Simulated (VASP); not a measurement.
**From VASP inputs to the unnamed code: MgSe (zincblende)**

INCAR

```
SIGMA = 0.02
LREAL = .FALSE.
NBANDS = 11
LCHARG = .FALSE.
LWAVE = .FALSE.
IBRION = 2
NSW = 40
ISMEAR = -1
EDIFF = 1E-7
ISIF = 3
EDIFFG = -5E-3
PREC = Accurate
LASPH = .TRUE.
NELM = 120
ENCUT = 600
GGA = PS
```

KPOINTS

```
KPOINTS created by Atomic Simulation Environment
0
Gamma
6 6 6
0 0 0
```

POSCAR

```
Mg Se
 1.0000000000000000
     0.0000000000000000    2.9975708816201729    2.9975708816201729
     2.9975708816201725    0.0000000000000000    2.9975708816201729
     2.9975708816201725    2.9975708816201729    0.0000000000000000
 Mg  Se
   1   1
Cartesian
  0.0000000000000000  0.0000000000000000 -0.0000000000000000
  1.4987854408100862  1.4987854408100865  1.4987854408100865
```

VASP ran with the recommended PBE PAW datasets (8 valence electrons in the cell).

Translate these files to an unnamed-code input.



```yaml
crystal:
  lattice:
    - [0.0, 2.9975708816, 2.9975708816]
    - [2.9975708816, 0.0, 2.9975708816]
    - [2.9975708816, 2.9975708816, 0.0]
  atoms:
    - { symbol: Mg, position: [0.0, 0.0, 0.0] }
    - { symbol: Se, position: [0.25, 0.25, 0.25] }
kpoints:
  mp_grid: { grid: [6, 6, 6] }
hamiltonian:
  xc: pbesol
scf:
  occupations: { method: fermi_dirac, width: 0.02 }
relax:
  f_tol: 0.005
  cell: {}
```

Other inputs would serve too.

```csv
,VASP,unnamed code
relaxed cell vector lengths,"4.198, 4.198, 4.198 Å","4.198, 4.198, 4.198 Å"
relaxed cell volume,52.32 Å³,52.32 Å³
```

Datasets and cutoffs are each program's own. VASP's cell holds 8 valence electrons and the unnamed code's 26.
